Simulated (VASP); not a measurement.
# InGa₂N₃: molecular dynamics with a thermostat

InGa₂N₃, Cmc2_1 (no. 36), 12 atoms in the cell. PBE, molecular dynamics; PAW potentials In, Ga, N (PBE set).

Ensemble: Nose-Hoover chain; Target temperature (K): 1600.

## Input

INCAR:
```
GGA = PE ; PREC = Normal
ENCUT = 400 ; EDIFF = 1E-6
NELMIN = 4 ; NELM = 60
ALGO = Normal ; LREAL = Auto
LASPH = T ; ISMEAR = 0
SIGMA = 0.05 ; ISYM = 0
LWAVE = F ; LCHARG = F
IBRION = 0 ; NSW = 60
POTIM = 1.0 ; TEBEG = 1600
ISIF = 2 ; RANDOM_SEED = 976506 0 0
MDALGO = 4 ; NHC_NCHAINS = 3
NHC_PERIOD = 30 ; KPAR = 2
```

KPOINTS:
```
k-points
0
Monkhorst-Pack
  2 2 2
```

POSCAR:
```
InGa2N3
1.0
    5.0043409607     -2.8865205108      0.0000000000
    5.0043409607      2.8865205108      0.0000000000
    0.0000000000      0.0000000000      5.3903030000
In Ga N
2 4 6
Direct
    0.6747350000      0.3252650000      0.9896960000
    0.3252650000      0.6747350000      0.4896960000
    0.3338520000      0.0070880000      0.9925750000
    0.9929120000      0.6661480000      0.9925750000
    0.6661480000      0.9929120000      0.4925750000
    0.0070880000      0.3338520000      0.4925750000
    0.6925550000      0.3074450000      0.3953890000
    0.3074450000      0.6925550000      0.8953890000
    0.3336790000      0.0268250000      0.3588830000
    0.9731750000      0.6663210000      0.3588830000
    0.6663210000      0.9731750000      0.8588830000
    0.0268250000      0.3336790000      0.8588830000
```

Commands:
```
cat potpaw_PBE.64/In/POTCAR potpaw_PBE.64/Ga/POTCAR potpaw_PBE.64/N/POTCAR > POTCAR
mpirun -np 2 vasp_std > vasp.out
```

## Result

- Mean temperature (K): 958
- Spread of the conserved energy (meV/atom): 0.56
- Rise of the mean potential energy above the start (meV/atom): 120.7
- Electronic steps per ionic step after the first: 4.9

Course of the run:

| Time (fs) | Temperature (K) | Potential energy less the first (meV/atom) | Conserved energy less the first (meV/atom) |
|---|---|---|---|
| 1 | 1600 | 0.0 | 0.00 |
| 6 | 1175 | 50.6 | 0.13 |
| 10 | 570 | 123.8 | 0.48 |
| 15 | 462 | 138.9 | 0.41 |
| 19 | 817 | 101.8 | 0.20 |
| 24 | 1149 | 76.0 | 0.24 |
| 28 | 1243 | 79.1 | 0.27 |
| 33 | 1142 | 108.5 | 0.27 |
| 37 | 848 | 154.1 | 0.33 |
| 42 | 462 | 207.9 | 0.53 |
| 46 | 515 | 206.0 | 0.48 |
| 51 | 964 | 160.8 | 0.35 |
| 55 | 1339 | 125.7 | 0.31 |
| 60 | 1517 | 117.0 | 0.30 |

REPORT:
```
MDALGO =   4
           NHC_NCHAINS =   3
            NHC_PERIOD =    30
            NHC_NRESPA =    1
                NHC_NS =  1
               SCALING =       0
                 CNEXP =     9.000   14.000
           RANDOM_SEED =            976506                0                0

   original number of atomic DOF:         33
   number of independent constraints:      0
   number of active DOF:                  33

========================================
         MD step No.       1
========================================

  Atomic velocities initialized by STEP_tb

  >Nose-Hoover_chains
                       xs       vs(fs^-1)
   nhc_s>  -0.42026188E-07  -0.16808725E-06
   nhc_s>  -0.13889371E-03  -0.55559414E-03
   nhc_s>  -0.13888889E-03  -0.55547839E-03

  >Energies
                    E_tot             E_pot             E_kin               EPS                ES
   e_b>   -0.67548025E+02   -0.69822326E+02    0.22743017E+01    0.38296890E-04   -0.38491375E-04

  >Temperature
               T_sim     T_inst
   tmprt>   1600.000   1599.516

           RANDOM_SEED =            976506               72                0

[... steps left out ...]

========================================
         MD step No.      60
========================================

  >Nose-Hoover_chains
                       xs       vs(fs^-1)
   nhc_s>  -0.48626990E+00  -0.64081035E-02
   nhc_s>   0.19801655E+01   0.46065841E-01
   nhc_s>   0.24917244E+00   0.80993178E-01

  >Energies
                    E_tot             E_pot             E_kin               EPS                ES
   e_b>   -0.67544416E+02   -0.68418685E+02    0.21566582E+01    0.62275127E+00   -0.19051411E+01

  >Temperature
               T_sim     T_inst
   tmprt>   1600.000   1516.777

           RANDOM_SEED =            976506               72                0
```

OSZICAR:
```
N       E                     dE             d eps       ncg     rms          rms(c)
DAV:   1     0.222754062789E+03    0.22275E+03   -0.18622E+04   248   0.111E+03
DAV:   2    -0.600267087402E+02   -0.28278E+03   -0.27142E+03   308   0.239E+02
DAV:   3    -0.821608556114E+02   -0.22134E+02   -0.21915E+02   304   0.762E+01
DAV:   4    -0.826663829313E+02   -0.50553E+00   -0.50370E+00   328   0.114E+01
DAV:   5    -0.826798176547E+02   -0.13435E-01   -0.13429E-01   312   0.177E+00    0.235E+01
DAV:   6    -0.700405337368E+02    0.12639E+02   -0.63145E+01   290   0.335E+01    0.116E+01
DAV:   7    -0.700098364894E+02    0.30697E-01   -0.36009E+00   304   0.841E+00    0.529E+00
DAV:   8    -0.698568259211E+02    0.15301E+00   -0.16727E-01   304   0.224E+00    0.218E+00
DAV:   9    -0.698209029382E+02    0.35923E-01   -0.29861E-02   304   0.117E+00    0.336E-01
DAV:  10    -0.698218756671E+02   -0.97273E-03   -0.48451E-03   344   0.353E-01    0.247E-01
DAV:  11    -0.698223226527E+02   -0.44699E-03   -0.84528E-04   304   0.170E-01    0.692E-02
DAV:  12    -0.698223221877E+02    0.46502E-06   -0.18699E-04   344   0.762E-02    0.262E-02
[... left out ...]
     58 T=  1500. E= -.67529858E+02 F= -.68452391E+02 E0= -.68452391E+02  EK= 0.21475E+01 SP= -.19E+01 SK= 0.66E+00
     59 T=  1518. E= -.67530264E+02 F= -.68448966E+02 E0= -.68448966E+02  EK= 0.21729E+01 SP= -.19E+01 SK= 0.64E+00
[... last step whole ...]
       N       E                     dE             d eps       ncg     rms          rms(c)
DAV:   1    -0.684179550440E+02    0.31011E-01   -0.50229E-03   382   0.283E+00    0.949E-02
DAV:   2    -0.684186804745E+02   -0.72543E-03   -0.74633E-03   290   0.607E-01    0.365E-02
DAV:   3    -0.684186855013E+02   -0.50267E-05   -0.78397E-05   353   0.426E-02    0.237E-02
DAV:   4    -0.684186846755E+02    0.82577E-06   -0.56556E-06   304   0.144E-02
     60 T=  1517. E= -.67530677E+02 F= -.68418685E+02 E0= -.68418685E+02  EK= 0.21704E+01 SP= -.19E+01 SK= 0.62E+00
```

Limits: 60 fs of 12 atoms are too short for converged averages; the cell is only 5.0 Å across, so each atom moves in step with near copies of itself.

VASP 6.6.1 took 356 s on 2 cores (Intel Xeon Platinum 8488C (Sapphire Rapids)), a shared host.
